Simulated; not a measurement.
**Tm2CdC2: competing structures**

Method: DFT PBE, scalar-relativistic, plane waves, PAW, and for the lanthanide a 4f-in-core norm-conserving potential. Settings: cutoff 690 eV, Γ-centred meshes spaced at most about 0.3 Å⁻¹, and about 0.25 Å⁻¹ or finer for metals (2π included), Gaussian smearing. No spin polarisation.

Energies over the elements count from the elements' standard structures at the same level, with no fitted energy shifts.

Temperature and zero-point effects are left out. The comparison covers the computed candidates alone. The reference form of C is held partly by dispersion forces, which this level lacks.

Invented guesses were relaxed alike, and ends that match in structure were merged. ΔE counts from the first row. Coordination counts C atoms around Cd and Tm (those within 1.25 times the shortest such distance or 1.15 times the sum of covalent radii, 1.27 where that leaves under three; a plus sign parts nearer from farther groups; the shortest distance is added where it exceeds 1.18 times the sum of covalent radii). The ends were matched against large subsets of the Crystallography Open Database and the Materials Project, so a missing match doesn't prove that a structure is unreported.

```json
{"#": "1", "reached from": "LuAl2Ge2 type (P-3m1)", "type and space group": "P-3m1 (No. 164)", "atoms": "5", "Å³/atom": "16.7", "coordination": "Tm 4+1, Cd 6 from 2.8 Å", "ΔE (meV/atom)": "0", "gap on mesh (eV)": "0.00", "in databases": "no match"}
{"#": "2", "reached from": "Eu2ZnSb2 type (P-6m2)", "type and space group": "P-6m2 (No. 187)", "atoms": "5", "Å³/atom": "16.8", "coordination": "Tm 3+3, Cd 3", "ΔE (meV/atom)": "199", "gap on mesh (eV)": "0.00", "in databases": "no match"}
{"#": "3", "reached from": "random cell", "type and space group": "P6/mmm (No. 191)", "atoms": "5", "Å³/atom": "19.8", "coordination": "Tm 6, Cd 2", "ΔE (meV/atom)": "966", "gap on mesh (eV)": "0.00", "in databases": "no match"}
{"#": "4", "reached from": "random cell", "type and space group": "P6/mmm (No. 191)", "atoms": "5", "Å³/atom": "20.6", "coordination": "Tm 2, Cd 6 from 3.0 Å", "ΔE (meV/atom)": "1413", "gap on mesh (eV)": "0.00", "in databases": "no match"}
```

The lowest: Space group P-3m1 (No. 164), trigonal, a = 4.260 Å, c = 5.298 Å. Tm is surrounded by 4 C at 2.47 Å, 1 C at 2.83 Å and 3 Cd at 2.89 Å; Cd is surrounded by 6 C at 2.79 Å and 6 Tm at 2.89 Å; C has 4 Tm at 2.47 Å, 3 Cd at 2.79 Å and 1 Tm at 2.83 Å. Its energy over the elements is +0.17 eV/atom. The separate elements lie lower, so it is unstable against them. An observed structure of this formula, if there is one, may be missing.

```
Tm Cd C
1.0
     4.26020    0.00000    0.00000
    -2.13010    3.68944    0.00000
     0.00000    0.00000    5.29842
Tm Cd C
2 1 2
Cartesian
  2.1301 1.2298 1.5137
  0.0000 2.4596 3.7847
  0.0000 0.0000 0.0000
  2.1301 1.2298 3.9860
  0.0000 2.4596 1.3124
```

The second: Space group P-6m2 (No. 187), hexagonal, a = 3.714 Å, c = 7.044 Å. Around Tm lie 3 C at 2.57 Å, 1 Tm at 2.83 Å, 3 C at 3.01 Å and 3 Cd at 3.01 Å; around Cd lie 3 C at 2.14 Å and 6 Tm at 3.01 Å; around C on its first site lie 6 Tm at 2.57 Å; C on its second site is surrounded by 3 Cd at 2.14 Å and 6 Tm at 3.01 Å. Counting C atoms around Cd and Tm, the first has Tm 4+1, Cd 6 from 2.8 Å and the second has Tm 3+3, Cd 3. Cells relaxed within their symmetry can be saddle points.

Space group P-6m2 (No. 187). a = 3.714 Å, b = 3.714 Å, c = 7.044 Å, α = 90.00°, β = 90.00°, γ = 120.00°
```tsv
atom	site	symmetry	x	y	z
Tm	2i	3m.	0.6667	0.3333	0.2008
Cd	1b	-6m2	0.0000	0.0000	0.5000
C	1a	-6m2	0.0000	0.0000	0.0000
C	1d	-6m2	0.3333	0.6667	0.5000
```

Some structure types and database cells were kept out of the candidates from the start, so a known form may be missing.

The lanthanide is trivalent by construction, without f bands, f moments or other valences. The reference runs of the other elements, and any phases without the lanthanide, used 420 eV, which shifts energies against them by under 10 meV/atom. The lanthanide's reference is the lowest of its hcp, dhcp and fcc cells.
